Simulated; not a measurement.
Method: DFT PBE, scalar-relativistic, plane waves, PAW. Cutoff 420 eV, Γ-centred meshes of about 0.25 Å⁻¹ or finer for metals and 0.3 Å⁻¹ for insulators (2π included), Gaussian smearing. No spin polarisation.

All energies are static (0 K, no zero-point motion).

Compare these two cells of Ga2AsSe4, each relaxed at this level.

A.

```yaml
crystal:
  lattice:
    - [1.90478, 1.09972, 13.24221]
    - [-1.90478, 1.09972, 13.24221]
    - [0.00000, -2.19945, 13.24221]
  atoms:
    - { symbol: Ga, position: [0.42235, 0.42235, 0.42235] }
    - { symbol: Ga, position: [0.57765, 0.57765, 0.57765] }
    - { symbol: As, position: [0.00000, 0.00000, 0.00000] }
    - { symbol: Se, position: [0.11960, 0.11960, 0.11960] }
    - { symbol: Se, position: [0.88040, 0.88040, 0.88040] }
    - { symbol: Se, position: [0.70721, 0.70721, 0.70721] }
    - { symbol: Se, position: [0.29279, 0.29279, 0.29279] }
```

B.

```yaml
crystal:
  lattice:
    - [3.86148, 0.00000, 0.00000]
    - [-1.93074, 3.34414, 0.00000]
    - [0.00000, 0.00000, 29.98664]
  atoms:
    - { symbol: Ga, position: [0.66667, 0.33333, 0.74444] }
    - { symbol: Ga, position: [0.00000, 0.00000, 0.04106] }
    - { symbol: Ga, position: [0.00000, 0.00000, 0.95894] }
    - { symbol: Ga, position: [0.33333, 0.66667, 0.25556] }
    - { symbol: As, position: [0.00000, 0.00000, 0.61055] }
    - { symbol: As, position: [0.00000, 0.00000, 0.38945] }
    - { symbol: Se, position: [0.00000, 0.00000, 0.78224] }
    - { symbol: Se, position: [0.66667, 0.33333, 0.66594] }
    - { symbol: Se, position: [0.33333, 0.66667, 0.56234] }
    - { symbol: Se, position: [0.33333, 0.66667, 0.07935] }
    - { symbol: Se, position: [0.66667, 0.33333, 0.92065] }
    - { symbol: Se, position: [0.00000, 0.00000, 0.21776] }
    - { symbol: Se, position: [0.33333, 0.66667, 0.33406] }
    - { symbol: Se, position: [0.66667, 0.33333, 0.43766] }
```

Problem. Which form is favoured at zero pressure, and by what margin per atom?

Solution. B is lower, by 88 meV/atom. A has space group R-3m (No. 166), 23.8 Å³/atom and no gap on its mesh; B has space group P-3m1 (No. 164), 27.7 Å³/atom and a gap of 0.28 eV. Counting Se atoms around As and Ga (those within 1.25 times the shortest such distance or 1.15 times the sum of covalent radii; a plus sign parts nearer from farther groups; a slash parts the counts of unlike sites), A has Ga 3+3, As 6 and B has Ga 3/4, As 6. Both come from trial cells of a structure search.

No dispersion correction is applied, so the spacing and binding between layers, chains or molecules are poorly described (R-3m, P-3m1), and this can change margins and order among such cells. Kohn–Sham gaps at this level usually fall short of measured ones. In R-3m an odd number of electrons in the primitive cell allows no gap without spin; a larger cell or a magnetic state could open one. Small gaps are read on the mesh alone, and bands can cross between its points. Cells relaxed within their symmetry can be saddle points.

Of two of the runs behind this (PBE cell relaxation; inputs of 7 to 14 atoms), the shorter needed 58 s of wall time and the longer 15 min, on 1 to 4 threads of Intel Xeon Platinum 8375C (Ice Lake). Launch command of the longer: `dft run input.yaml --threads 1 --pin off --max-ram 2560MiB --backend cpu --events-out ev --progress --plain --runs-dir out`. The hosts were shared, so the times are rough. The program was a development build.
